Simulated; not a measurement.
A generator proposed this cell of Sr2CaNiC6N6.

```
Sr Ca Ni C N
1.0
     0.00000    5.28350    5.28350
     5.28350    0.00000    5.28350
     5.28350    5.28350    0.00000
Sr Ca Ni C N
2 1 1 6 6
Cartesian
  2.6418 2.6418 2.6418
  7.9253 7.9253 7.9253
  0.0000 0.0000 0.0000
  5.2835 5.2835 5.2835
  2.1060 5.2835 5.2835
  5.2835 2.1060 5.2835
  5.2835 5.2835 2.1060
  8.4610 5.2835 5.2835
  5.2835 8.4610 5.2835
  5.2835 5.2835 8.4610
  3.2760 5.2835 5.2835
  5.2835 3.2760 5.2835
  5.2835 5.2835 3.2760
  7.2910 5.2835 5.2835
  5.2835 7.2910 5.2835
  5.2835 5.2835 7.2910
```

Method: DFT PBE, scalar-relativistic, plane waves, PAW. Plane waves to 420 eV, a k mesh through Γ of 4×4×4 on the computed 16-atom cell and Gaussian smearing (0.10 eV); collinear spin from starting moments 0.0 0.0 0.0 2.0 0.0 0.0 0.0 0.0 0.0 0.0 0.0 0.0 0.0 0.0 0.0 0.0 μB.

The zero of energy is the elements' standard structures at the same level (N₂ as a molecule); no fitted shifts are applied.

Question: What does a single point on this coarse mesh give?

Answer: The pressure is 11.6 GPa (it wants to expand), the largest force is 2.74 eV/Å, and the energy is +0.54 eV/atom against the elements. The shortest distance is 1.17 Å.

Question: How much does it gain on relaxing, and where does it end?

Answer: Relaxing gains about 0.27 eV/atom (the start's value is from the coarse mesh, so the gain is rough) in 13 ionic steps and ends at +0.27 eV/atom on the finer mesh. The symmetry stays Fm-3m (No. 225). The volume per atom grows by 28.0 %, from 18.4 to 23.6 Å³. The shortest distance stays 1.17 Å (C–N). Conventional cell: a = 11.474 Å. Sr has 12 C at 4.07 Å and 12 N at 4.14 Å (long against covalent radii, as for large ions); Ca has 6 C at 2.53 Å; Ni is surrounded by 6 N at 2.03 Å; C has 1 N at 1.17 Å, 1 Ca at 2.53 Å, 1 Ni at 3.20 Å, 4 C at 3.58 Å, 4 N at 3.79 Å and 4 Sr at 4.07 Å; around N lie 1 C at 1.17 Å, 1 Ni at 2.03 Å, 4 N at 2.87 Å, 1 Ca at 3.71 Å, 4 C at 3.79 Å, 1 N at 4.06 Å and 4 Sr at 4.14 Å.

The last run used collinear spin, a 6×6×6 mesh for its 16-atom cell and Gaussian smearing of 0.10 eV. The reference form of C is held partly by dispersion forces, which this level lacks. Another magnetic order may lie lower. The relaxation can't lower the symmetry of the start. Symmetry constrained the relaxation, so the result can be a saddle point.

Wall times with 16 atoms in the input, where recorded: PBE single point, 31 s; PBE cell relaxation (2 runs), 3.7 min each. They ran on one thread of Intel Xeon Platinum 8488C (Sapphire Rapids). Launch command: `dft run input.yaml --threads 1 --pin off --max-ram 2560MiB --backend cpu --events-out ev --progress --plain --runs-dir out`. The times give a sense of scale, and aren't a controlled comparison. The hosts were shared with other jobs. The program was a development build.
